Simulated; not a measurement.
# Be$_{3}$Te$_{2}$Se (Imm2) at 3 levels of theory

One geometry, relaxed with PBE; plane waves with PAW potentials, scalar-relativistic unless the row names spin-orbit coupling. No spin polarisation but for the spin–orbit row. Gaps are the least over mesh and band path; pressure is positive in compression.

```
CELL_PARAMETERS angstrom
-1.94851 5.83936 2.74816
1.94851 -5.83936 2.74816
1.94851 5.83936 -2.74816
ATOMIC_POSITIONS crystal
Be 0.60628 0.76300 0.84328
Be 0.91972 0.76300 0.15672
Be 0.22495 0.72495 0.50000
Te 0.66451 0.99954 0.66497
Te 0.33457 0.99954 0.33503
Se 0.99997 0.99997 0.00000
```

| level | cutoff (eV) | k mesh | gap (eV) | pressure (GPa) |
| --- | --- | --- | --- | --- |
| PBE | 420 | 8×8×8 | 1.95 | 0.0 |

Problem. What comes out on the same cell with PBEsol, PBE with spin-orbit coupling?

Solution.
| level | cutoff (eV) | k mesh | gap (eV) | pressure (GPa) |
| --- | --- | --- | --- | --- |
| PBEsol | 420 | 8×8×8 | 1.83 | -1.9 |
| PBE with spin-orbit coupling | 420 | 8×8×8 | 1.76 | 0.0 |

Spin-orbit coupling matters for the bands of heavy elements and enters only rows that name it.

It was reached by relaxing an invented guess, and it needn't be the stable form of this composition.

Wall times with 6 atoms in the input, where recorded: PBE cell relaxation (2 runs), 20 to 71 s each; PBE single point, 2.5 min; PBEsol single point, 2.6 min; PBE single point with spin-orbit coupling, 3.5 min. They ran on one thread of Intel Xeon 6975P-C (Granite Rapids). This isn't a like-for-like benchmark. The hosts were shared with other jobs. The program was a development build.
